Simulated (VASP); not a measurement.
# PbS: screened Coulomb integrals of an active space by constrained RPA

PbS, molecule in box, 2 atoms in the cell. PBE, constrained RPA for the effective Coulomb interaction; PAW potentials S_GW, Pb_d_GW (PBE set).

Target states: HOMO-1 to LUMO+1; Empty bands asked for: 150; Cutoff of the response function (eV): 100.

## Input

INCAR.step1:
```
SYSTEM = PbS
ENCUT = 350 ; PREC = Accurate
ISMEAR = -1 ; SIGMA = 0.02
LASPH = .True. ; EDIFF = 1E-7
GGA = PE ; ALGO = Normal
NELM = 150 ; LWAVE = .True.
LCHARG = .False.
```

INCAR.step2, as INCAR.step1 but for:
```
- ALGO = Normal
- NELM = 150
+ ALGO = Exact
+ NELM = 1
+ NBANDS = 161
+ LOPTICS = .True.
```

INCAR.step3:
```
SYSTEM = PbS
ENCUT = 350 ; PREC = Accurate
ISMEAR = -1 ; SIGMA = 0.02
LASPH = .TRUE. ; GGA = PE
ALGO = CRPA ; NBANDS = 164
ENCUTGW = 100 ; PRECFOCK = Fast
LOCALIZED_BASIS = BLOCH ; LWAVE = .FALSE.
LCHARG = .FALSE. ; NCRPA_BANDS = 10 11 12 13
NTARGET_STATES = 10 11 12 13
```

KPOINTS:
```
k-points
0
Gamma
  1 1 1
```

POSCAR:
```
PbS
1.0
    5.5000000000      0.0000000000      0.0000000000
    0.0000000000      5.5000000000      0.0000000000
    0.0000000000      0.0000000000      7.7900000000
S Pb
1 1
Direct
    0.5000000000      0.5000000000      0.3532180400
    0.5000000000      0.5000000000      0.6467819600
```

Commands (each step's output is kept before the next begins):
```
cat potpaw_PBE.64/S_GW/POTCAR potpaw_PBE.64/Pb_d_GW/POTCAR > POTCAR
cp INCAR.step1 INCAR
mpirun -np 4 vasp_std > vasp.out
cp INCAR.step2 INCAR
mpirun -np 4 vasp_std > vasp.out
cp INCAR.step3 INCAR
mpirun -np 4 vasp_std > vasp.out
```

## Result

- Screened Coulomb integral, mean over all pairs of target states (eV): 5.22
- Bare Coulomb integral, mean over all pairs (eV): 8.48

Target levels:

| Band | Energy (eV) | Occupation |
|---|---|---|
| 10 | -4.09 | 1.00 |
| 11 | -4.09 | 1.00 |
| 12 | -0.98 | 0.00 |
| 13 | -0.98 | 0.00 |

Screened density-density integrals (eV):

| Band | 10 | 11 | 12 | 13 |
|---|---|---|---|---|
| 10 | 6.34 | 5.85 | 4.60 | 4.82 |
| 11 | 5.85 | 6.34 | 4.82 | 4.60 |
| 12 | 4.60 | 4.82 | 5.67 | 5.09 |
| 13 | 4.82 | 4.60 | 5.09 | 5.67 |

Screened exchange integrals (eV):

| Band | 10 | 11 | 12 | 13 |
|---|---|---|---|---|
| 10 | 6.34 | 0.50 | 0.25 | 0.88 |
| 11 | 0.50 | 6.34 | 0.88 | 0.25 |
| 12 | 0.25 | 0.88 | 5.67 | 0.35 |
| 13 | 0.88 | 0.25 | 0.35 | 5.67 |

Bare density-density integrals (eV):

| Band | 10 | 11 | 12 | 13 |
|---|---|---|---|---|
| 10 | 10.79 | 10.13 | 7.43 | 7.73 |
| 11 | 10.13 | 10.79 | 7.73 | 7.43 |
| 12 | 7.43 | 7.73 | 8.67 | 7.94 |
| 13 | 7.73 | 7.43 | 7.94 | 8.67 |

Limits: bands 10 and 11 have equal energies; bands 12 and 13 have equal energies, and equal levels are mixed arbitrarily, so single integrals with them aren't fixed; the molecule sits in a small periodic box, whose images bear on all the integrals, and no larger one was tried.

VASP 6.6.1 took 79 s on 4 cores (Intel Xeon Platinum 8259CL @ 2.50GHz (Skylake/Cascade Lake)), a shared host.
